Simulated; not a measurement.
A set of 12 reactions (hydrogen abstraction), with CCSD(T)/CBS values in kJ/mol:

```tsv
reaction	ΔE
`F[SiH]([SiH3])Cl` + `[SiH3]`• → `F[Si]([SiH3])Cl`• + SiH₄	-6.2
`CC[SiH2]N` + `[SiH3]`• → `CC[SiH]N`• + SiH₄	-1.1
`CC[SiH2]N` + F• → `CC[SiH]N`• + H–F	-190.1
`CCO` + `F[C](F)F`• → `CC[O]`• + `FC(F)F`	-0.8
`CO[SiH2][SiH3]` + `[SiH3]`• → `CO[SiH][SiH3]`• + SiH₄	-10.7
`F[SiH](F)S` + `F[C](F)F`• → `F[SiH](F)[S]`• + `FC(F)F`	-75.3
`[Cl][GeH2][GeH3]` + `[OH]`• → `[Cl][GeH][GeH3]`• + H₂O	-163.7
`CCO` + H• → `CC[O]`• + H₂	17.5
`CCC(C)C` + Cl• → `CC[C](C)C`• + HCl	-10.8
`CI` + Cl• → `[CH2]I`• + HCl	6.7
`C1=CC1` + `[OH]`• → `[CH]1C=C1`• + H₂O	-79.2
`[Cl][GeH2][GeH3]` + H• → `[Cl][GeH][GeH3]`• + H₂	-94.8
```

Isolated molecules relaxed with PBE0-D4/def2-TZVP; ΔE leaves out vibrations. CCSD(T)/CBS is the MP2 limit (def2-TZVPP, def2-QZVPP) plus CCSD(T) − MP2 in def2-TZVPP, frozen cores. This one scheme is used for every species, atoms too. DFT in def2-TZVPP. B3LYP here is the variant with VWN-RPA as its local correlation; programs differ in this. HSE06 is defined as in plane-wave codes. Open shells (•) are unrestricted, without spin–orbit coupling. Spin–orbit coupling would lower the free atoms: a little for Cl, F. def2 core potentials past Kr. For Ge, I outer-core shells are correlated without core-valence functions, so the limit isn't a true one: a few kJ/mol of doubt a bond, and 10 to 20 or more in all where bonds break to atoms. Scalar relativity is left out up to krypton. One conformer a species, not always the lowest.

Problem. Give the mean, mean absolute and largest difference (level minus CCSD(T)/CBS, kJ/mol) for: PBE-D4, BLYP-D4, r2SCAN-D4, B3LYP-D4, r2SCANh-D4, HSE06-D4, BLYP, r2SCAN, r2SCANh, r2SCAN0, SCS-MP2/def2-TZVPP, CCSD(T)/def2-TZVPP, HF/def2-QZVPP, SCS-MP2/def2-QZVPP. (Best estimate.)

Solution. Computed: 
```csv
level,mean,mean absolute,largest
PBE-D4,-10.3,13.4,-27.3
BLYP-D4,-11.6,13.5,-33.4
r2SCAN-D4,-7.0,10.1,-26.5
B3LYP-D4,-6.0,8.6,-28.3
r2SCANh-D4,-4.9,9.5,-25.2
HSE06-D4,-2.9,5.6,-15.5
BLYP,-12.6,14.3,-36.1
r2SCAN,-7.2,10.2,-26.8
r2SCANh,-5.0,9.6,-25.5
r2SCAN0,-2.1,10.1,-25.4
SCS-MP2/def2-TZVPP,6.1,7.1,15.5
CCSD(T)/def2-TZVPP,2.8,5.0,12.5
HF/def2-QZVPP,18.9,34.4,109.4
SCS-MP2/def2-QZVPP,4.4,5.8,18.7
```

The largest T1 diagnostic in the set is 0.018, for `CC[O]`• (customary mark 0.045).

CCSD(T)/CBS is a level of theory with its own doubt, and the functionals carry their triple-zeta basis error, so these figures describe this set and don't rank the functionals.

Wall-clock times of runs on species here (2 to 17 atoms): BLYP-D4/def2-TZVPP single point (27 runs), 0.1 to 22 s each on 2 to 4 threads, plus one NVIDIA H100 GPU for 2 of the runs; CCSD(T)/def2-QZVPP single point (9 runs), 0.15 to 63 s each on 2 to 4 threads; HSE06-D4/def2-TZVPP single point (6 runs), 1.4 to 13 s each on 2 to 4 threads; PBE0-D4/def2-TZVP vibrational analysis (26 runs), 0.15 s to 2.9 min each on 2 to 4 threads, plus one NVIDIA H100 GPU for 2 of the runs. They ran on various AMD EPYC, Arm Neoverse and Intel Xeon processors (where recorded). Some hosts and some GPUs were shared with other jobs. The program was a development build.
